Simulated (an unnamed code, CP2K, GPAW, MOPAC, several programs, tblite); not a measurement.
Cd2SeO (ordering on zincblende) from semi-empirical methods to plane-wave DFT

An ordered 4-atom cell of Cd2SeO on the zincblende lattice (P-4m2), relaxed with r2SCAN in the unnamed code, was computed with several methods. The symmetry is P-4m2 (No. 115, tetragonal); a = 4.017 Å, c = 5.361 Å in the conventional setting, 21.63 Å³ an atom. O has 4 Cd at 2.25 Å; Cd has 2 O at 2.25 Å and 2 Se at 2.62 Å; Se has 4 Cd at 2.62 Å. Note: simulated data, non-magnetic, for a generated structure that need not be the stable one.

```
CELL_PARAMETERS angstrom
4.01694 0.00000 0.00000
0.00000 4.01694 0.00000
0.00000 0.00000 5.36109
ATOMIC_POSITIONS crystal
O 0.00000 0.00000 0.00000
Cd 0.00000 0.50000 0.81257
Se 0.50000 0.50000 0.50000
Cd 0.50000 0.00000 0.18743
```

Gaps and times are for a single point on this cell; volume and bulk modulus come from each method's own relaxation or energy curve at fixed shape, which is too stiff where a cell has free coordinates or axes. Times are rough, from shared hosts (Arm Neoverse N1), and each method has its own mesh and cell size. A double dagger marks a value from a curve with shape and coordinates held. A star marks a curve whose lowest point is an end point. PM6 (MOPAC), PM7 (MOPAC), GFN1-xTB (tblite), GFN2-xTB (tblite) treat a cluster of cells at its zone centre, which samples few k points: where these miss a band edge, the gap comes out too large for that reason alone. Gaps from k meshes are read at a limited set of points (mesh, symmetry points, PBE's band edges), so each method's own least gap may be somewhat smaller. xTB and the PM methods were fitted mostly to molecules, and can miss a solid's gap by electronvolts. Minimal bases can be far off for gaps. d marks a direct gap, i an indirect one (no mark: not told apart), a dash a value that wasn't computed or didn't pass its checks.

```
                              method              kind      gap (eV)  own volume (Å³/atom)  bulk modulus (GPa)  atoms computed  processor time
light PBE (260 eV and a coarse mesh)  light plane-wave             0                     –                   –               4           3.3 s
                         PM7 (MOPAC)    semi-empirical          4.88                23.22‡                144‡              72               –
                   GFN1-xTB (tblite)     tight binding             0               23.86*‡                38*‡              72               –
                   GFN2-xTB (tblite)     tight binding             0                     –                   –              72               –
                         PM6 (MOPAC)    semi-empirical          2.39                     –                   –              72               –
                      PBE/SZV (CP2K)       small basis             0               23.64*‡                61*‡               4               –
                                 PBE         semilocal  overlap 0.01                 22.46                 63‡               4            28 s
              PBE/single zeta (GPAW)       small basis             0                     –                   –               4               –
                     PBE/DZVP (CP2K)       small basis  overlap 0.01                22.76‡                 62‡               4               –
                              r2SCAN         semilocal             0                 21.63                 74‡               4            58 s
```

Volumes against r2SCAN's: PBE +3.8 %.

With PBE and r2SCAN the bands overlap or touch, or nearly. Semilocal functionals can close a real gap, so this doesn't show a metal; small gaps of other methods may in turn close between the points read or with spin-orbit coupling, and the solid may be a semimetal.

Spin-orbit coupling is left out.
